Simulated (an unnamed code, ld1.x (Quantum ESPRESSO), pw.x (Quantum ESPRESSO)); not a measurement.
# Equation-of-state test of one TM potential (niobium (Nb))

ld1.x (Quantum ESPRESSO) 7.5 input, shortened:

```
&input
   title='Nb', zed=41., rel=1, dft='PBE', iswitch=3,
   config='[Kr] 4d4 5s0 5p0'
 /
 &inputp
   pseudotype=2, tm=.true., lloc=0,
   nlcc=.true., rcore=0.90
 /
3
5P  2  1   0.00   0.00  3.95  3.95  0.0
4D  3  2   4.00   0.00  1.65  1.65  0.0
5S  1  0   0.00   0.00  3.05  3.05  0.0
 &test
   configts(1)='4d4 5s0 5p0'
 /
```

Atomic tests: cutoffs needed: 40 Ry and 45 Ry (the cutoffs (Ry, on a coarse ladder) from which the occupation-weighted sum of valence levels, in a spherical-Bessel basis at the reference potential, stays within 10 and 1 mRy of its value at 400 Ry); ghost test: no extra level below or beside the all-electron valence levels (p, d, s, f tested) (spherical-Bessel basis up to 400 Ry, 20 bohr box); configuration tests: 1 of 7 tests not solved or not reliable.

Crystal test: bcc Nb in pw.x 7.5, no spin, 14³ k-points, Fermi–Dirac smearing 0.01 Ry, cutoffs 55/220 Ry. The reference is all-electron LAPW (unnamed code) with the same functional, mesh and smearing; V0 and B0 come from Birch–Murnaghan fits to the pressures at five volumes. Errors are pseudo minus all-electron; Δ is the rms difference of the E(V) curves that follow from these fits, minima aligned, over ±6 % about the mean V0. Mesh and smearing are coarse, so the numbers serve the comparison and aren't converged zero-temperature values; the lattice is a test structure that the element need not adopt.

```tsv
V (Å³/atom)	P all-electron (GPa)	P pseudo (GPa)
17.270	9.63	17.91
17.725	4.62	12.08
18.179	0.16	6.91
18.633	-3.83	2.31
19.088	-7.38	-1.81
```

All-electron: a0 = 3.314 Å (V0 = 18.20 Å³/atom), B0 = 167.9 GPa.

Pseudopotential: mean pressure error (GPa): +6.84; a0 (Å): 3.355; a0 error (%): +1.24; B0 error (%): +0.9; Δ (meV/atom): 25.5. The largest radius (3.95 bohr) exceeds half the bond length (2.71 bohr), so the spheres overlap, which is one possible source of error among others. This is a poor potential for the solid. Atomic configuration tests: 1 of 7 tests not solved or not reliable.

Q: At the middle volume, how do free energy and pressure move when the wave cutoff is lowered (ecutrho kept at four times it)?

A:

```tsv
cutoff (Ry)	shift of F (meV/atom)	shift of P (GPa)
25	+1163.6	-34.05
33	+210.4	-8.89
44	+14.3	-1.14
```

Input at the middle volume:

```
&control
  calculation='scf', prefix='x', pseudo_dir='./', outdir='./tmp', tstress=.true., disk_io='none'
/
&system
  ibrav=0, nat=1, ntyp=1, ecutwfc=55, ecutrho=220, nbnd=9,
  occupations='smearing', smearing='fd', degauss=0.01
/
&electrons
  conv_thr=1e-09, mixing_beta=0.4, electron_maxstep=70
/
ATOMIC_SPECIES
Nb 1.0 Nb.UPF
CELL_PARAMETERS angstrom
  -1.65641822 1.65641822 1.65641822
  1.65641822 -1.65641822 1.65641822
  1.65641822 1.65641822 -1.65641822
ATOMIC_POSITIONS crystal
Nb 0.0000 0.0000 0.0000
K_POINTS automatic
14 14 14 0 0 0
```

```bash
pw.x < Nb.scf.in > Nb.scf.out
```

Lines of the output:

```
Message from routine setup:
     using ibrav=0 with symmetry is DISCOURAGED, use correct ibrav instead
     lattice parameter (alat)  =       5.4216  a.u.
     unit-cell volume          =     122.6780 (a.u.)^3
     number of electrons       =         5.00
     number of Kohn-Sham states=            9
     kinetic-energy cutoff     =      55.0000  Ry
     charge density cutoff     =     220.0000  Ry
     scf convergence threshold =      1.0E-09
     Exchange-correlation= PBE
     number of k points=   104  Fermi-Dirac smearing, width (Ry)=  0.0100
     iteration #  1     ecut=    55.00 Ry     beta= 0.40
     total energy              =     -26.43911815 Ry
     estimated scf accuracy    <       0.45461933 Ry
     iteration #  2     ecut=    55.00 Ry     beta= 0.40
     total energy              =     -26.41028534 Ry
     estimated scf accuracy    <       0.08018831 Ry
     iteration #  3     ecut=    55.00 Ry     beta= 0.40
     total energy              =     -26.42635134 Ry
     estimated scf accuracy    <       0.00102133 Ry
     iteration #  4     ecut=    55.00 Ry     beta= 0.40
     total energy              =     -26.42562316 Ry
     estimated scf accuracy    <       0.00301515 Ry
     iteration #  5     ecut=    55.00 Ry     beta= 0.40
     total energy              =     -26.42620961 Ry
     estimated scf accuracy    <       0.00002503 Ry
     iteration #  6     ecut=    55.00 Ry     beta= 0.40
     total energy              =     -26.42621410 Ry
     estimated scf accuracy    <       0.00000018 Ry
     iteration #  7     ecut=    55.00 Ry     beta= 0.40
     total energy              =     -26.42621414 Ry
     estimated scf accuracy    <       0.00000001 Ry
     iteration #  8     ecut=    55.00 Ry     beta= 0.40
     total energy              =     -26.42621414 Ry
     estimated scf accuracy    <          3.9E-09 Ry
     iteration #  9     ecut=    55.00 Ry     beta= 0.40
     the Fermi energy is    10.9963 ev
!    total energy              =     -26.42621414 Ry
     estimated scf accuracy    <          1.1E-10 Ry
     smearing contrib. (-TS)   =      -0.00638283 Ry
     The total energy is F=E-TS. E is the sum of the following terms:
     one-electron contribution =       8.34316904 Ry
     hartree contribution      =       0.16061615 Ry
     xc contribution           =     -20.39075740 Ry
     ewald contribution        =     -14.53285910 Ry
     convergence has been achieved in   9 iterations
          total   stress  (Ry/bohr**3)                   (kbar)     P=       69.10
     Message from routine punch:
     Nothing written, as per user request (disk_io='none')
```

The run at the middle volume (104 k-points, 9 iterations) took about 7.1 s on one core of a shared host (Neoverse-V1, 32 threads, 247 GiB, load 20).
